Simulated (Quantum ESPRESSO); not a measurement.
Crystal: TiSe.

```
Ti Se
1.0
     3.20359    0.00000    0.00000
     0.00000    3.20359    0.00000
     0.00000    0.00000    3.20359
Ti Se
1 1
Direct
  0.00000 0.00000 0.00000
  0.50000 0.50000 0.50000
```

The cell was built by a generator and needn't be a form met in nature.

* Program: Quantum ESPRESSO 7.5
* Task: single point
* Functional: PBE
* Potentials or basis: SSSP 1.3 efficiency PBE
* Cutoff: 748 eV
* Density cutoff: 5987 eV
* k mesh: 8 × 8 × 8
* Occupations: fermi-dirac, width 0.05 eV
* Spin: no spin polarisation

On this cell: pressure -0.1 GPa; largest force zero by symmetry; band gap on the k mesh none (metal or under the smearing width).

The same run follows on a disturbed copy (atoms moved at random, drawn with an rms of 0.05 Å):

```xyz
2
Lattice="3.2036 0.0000 0.0000 0.0000 3.2036 0.0000 0.0000 0.0000 3.2036" Properties=species:S:1:pos:R:3 pbc="T T T"
Ti   -0.0012    0.0119    0.0099
Se    1.6677    1.6718    1.5416
```

Problem. What does the disturbed cell give?

Solution. The energy (extrapolated to zero smearing) moves by +6.2 meV/atom; pressure 0.4 GPa; largest force 0.252 eV/Å; band gap on the k mesh none (metal or under the smearing width).

Forces in eV/Å, atoms in the order of the input:
```
Ti   0.150  0.130 -0.156
Se  -0.150 -0.130  0.156
```

Stress tensor (GPa, compression positive):
```
 0.39  0.60 -0.72
 0.60  0.35 -0.63
-0.72 -0.63  0.40
```

Of two timed runs behind this (PBE single point; inputs of 2 atoms), the shorter needed 18 s of wall time and the longer 94 s, on one thread of Arm Neoverse V1. Launch command: `OMP_NUM_THREADS=1 pw.x -in pw.in > pw.out`. The hosts were shared with other jobs, which can slow a run.
